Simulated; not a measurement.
## Mg3BeTe4: a bulk modulus from differences

It was reached by relaxing an invented guess, and it needn't be the stable form of this composition.

These are results of DFT PBE, scalar-relativistic, plane waves, PAW, not measurements. Plane waves to 420 eV, a 4×4×4 mesh through Γ for the 16-atom cell and 0.02 eV Gaussian smearing; no spin polarisation.

```xyz
16
Lattice="8.9038 0.0000 0.0000 0.0000 7.7023 0.0000 0.0000 0.0000 7.2758" Properties=species:S:1:pos:R:3 pbc="T T T"
Mg    2.2471    5.1654    3.6335
Mg    6.6567    5.1654    3.6335
Mg    0.0000    1.2043    3.6133
Mg    2.2048    2.5368    7.2714
Mg    6.6990    2.5368    7.2714
Mg    4.4519    6.4980    7.2512
Be    0.0000    6.3905    7.2693
Be    4.4519    1.3117    3.6314
Te    0.0000    6.3464    2.4647
Te    0.0000    1.0151    6.4355
Te    4.4519    1.3558    6.1027
Te    4.4519    6.6872    2.7976
Te    2.4157    2.4752    2.8093
Te    6.4881    2.4752    2.8093
Te    2.0362    5.2271    6.4472
Te    6.8676    5.2271    6.4472
```

The cell was set to several volumes, with shape and atoms relaxed at each where symmetry leaves them free. Pressure is positive in compression, and energies count from the lowest row.

```tsv
row	V (Å³/atom)	P (GPa)	ΔE (meV/atom)	gap on mesh (eV)
1	27.443	6.37	66.8	2.63
2	28.379	4.39	35.5	2.68
3	29.315	?	?	?
4	30.250	1.24	3.5	2.56
5	31.186	0.00	0.0	2.44
6	32.121	-1.07	3.2	2.31
7	33.057	-1.98	12.2	2.19
8	34.304	-3.00	31.7	2.03
```

Question: Find B = −V·ΔP/ΔV from rows 4 and 6 and from rows 1 and 2, and from the two its slope B′ and its value B0 at zero pressure.

Answer: Rows 4 and 6 give −(30.250 + 32.121)/2 × (-1.07 − (1.24))/(32.121 − 30.250) = 38.5 GPa at a mean pressure of 0.08 GPa. Rows 1 and 2 give −(27.443 + 28.379)/2 × (4.39 − (6.37))/(28.379 − 27.443) = 59.0 GPa at a mean pressure of 5.38 GPa. So B′ = (59.0 − 38.5)/(5.38 − (0.08)) = 3.87 and B0 = 38.5 − 3.87 × (0.08) = 38.2 GPa. A third-order Birch–Murnaghan fit to all the energies gives B0 = 38.3 GPa and B′ = 4.1.

Question: Estimate the pressure and energy of row 3.

Answer: From row 5, V0 = 31.186 × (1 + (0.00)/38.2) = 31.186 Å³/atom. Murnaghan's form P = (B0/B′)·[(V0/V)^B′ − 1] gives (38.2/3.87) × [(31.186/29.315)^3.87 − 1] = 2.67 GPa; the computed pressure is 2.70 GPa, so the estimate is off by -0.03 GPa. The work of compression from row 4, with the mean of the two pressures, gives ΔE = 3.5 + (2.67 + 1.24)/2 × (30.250 − 29.315)/160.2 × 1000 = 14.9 meV/atom (1 eV/Å³ = 160.2 GPa); the computed value is 14.9 meV/atom.

Question: Fit the gap against pressure through the other rows and estimate it at the computed pressure of row 3.

Answer: Over the 7 rows the mean pressure is 0.8500 GPa and the mean gap is 2.406 eV. The sums of products of deviations are S_xx = 70.39 and S_xy = 4.481, so the slope is 4.481/70.39 = 0.06366 (r = 0.91, rms misfit 0.09 eV). At 2.70 GPa the line gives 2.406 + (0.06366) × (2.70 − 0.8500) = 2.52 eV. The computed value is 2.67 eV, so the line is off by -0.15 eV, more than the largest miss among the fitted rows (0.13 eV). The rows follow a line poorly: the gap bends, or the lowest transition changes along the series.

These runs have no spin–orbit coupling, which can matter for Te. Kohn–Sham gaps at this level usually fall short of measured ones. The missing spin–orbit coupling can work the other way here. All volumes keep the k mesh of the relaxed cell. A later test with randomly moved atoms came back to the same energy, though modes that don't fit the test's cell weren't probed.

Wall times with 16 atoms in the input, where recorded: PBE cell relaxation (2 runs), 1.8 to 5.8 min each; PBE fixed-volume relaxation (7 runs), 4.3 to 7.1 min each. They ran on one thread of Intel Xeon 6975P-C (Granite Rapids). Launch command: `dft run input.yaml --threads 1 --pin off --max-ram 2560MiB --backend cpu --events-out ev --progress --plain --runs-dir out`. The times give a sense of scale, and aren't a controlled comparison. The hosts were shared with other jobs. The program was a development build.
